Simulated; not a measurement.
**Ge3N4 under strain — ⁷³Ge NMR of the central transition**

Cell: a COD entry, relaxed with PBE at fixed cell and then changed (z compressed by 1 %, ions relaxed).

```xyz
14
Lattice="0.0000 4.1546 4.1130 4.1546 0.0000 4.1130 4.1546 4.1546 0.0000" Properties=species:S:1:pos:R:3 pbc="T T T"
Ge    1.0386    1.0386    1.0283
Ge    1.0386    3.1159    3.0848
Ge    3.1159    3.1159    1.0283
Ge    3.1159    1.0386    3.0848
Ge    4.1546    4.1546    4.1130
Ge    6.2318    6.2318    6.1695
N     7.3406    7.3406    7.2602
N     3.0458    5.2633    5.2037
N     5.1231    5.1231    7.2602
N     5.2633    3.0458    5.2037
N     7.3406    5.1231    5.0789
N     3.0458    3.0458    3.0223
N     5.1231    7.3406    5.0789
N     5.2633    5.2633    3.0223
```

Sites (sets of like atoms) are named by element and the number of their first atom in this list.

The numbers come from a DFT calculation (PBE, plane waves and PAW, scalar-relativistic, 420 eV cutoff, Γ-centred 6×6×6 k-points, Fermi–Dirac smearing 0.02 eV).

⁷³Ge has I = 9/2 and Q = -196.0 mb (Pyykkö 2018); at 16.4 T its Larmor frequency is ν₀ = 24.4 MHz. Only the quadrupole interaction is simulated: positions count from each site's isotropic chemical shift, and J coupling is left out, as are shift anisotropy and dipolar coupling, which fast spinning averages.

Question: Give C_Q, η, the quadrupolar product P_Q = |C_Q|(1 + η²/3)^½, the second-order isotropic shift and the breadth of the pattern (fast magic-angle spinning) for each Ge site.

Answer: 

```tsv
site	first shell	C_Q (MHz)	η	P_Q (MHz)	δ_QIS (ppm)	breadth (kHz)
Ge1	6 N at 2.00–2.01 Å	4.35	0.23	4.39	-44.9	2.49
Ge5	4 N at 1.91 Å	-1.83	0.00	1.83	-7.83	0.410
```

δ_QIS = −(ν_Q²/30ν₀²)[I(I+1) − 3/4](1 + η²/3) × 10⁶ ppm with ν_Q = 3|C_Q|/[2I(2I−1)]; it falls as 1/B₀² in ppm, and the breadth as 1/B₀ in kHz.

An axis of threefold or higher order runs through Ge5, so V_zz lies along it and η is zero.

Cost: the run behind this (14 atoms in its input) took 5.8 s on 4 threads of AMD EPYC 9R45 (Zen 5), with a peak memory of 0.8 GiB. Launch command: `dft run input.yaml --threads 4 --pin off --max-ram 8192MiB --backend cpu --events-out ev --progress --plain --runs-dir out`. The host was shared, and the program was a development build.
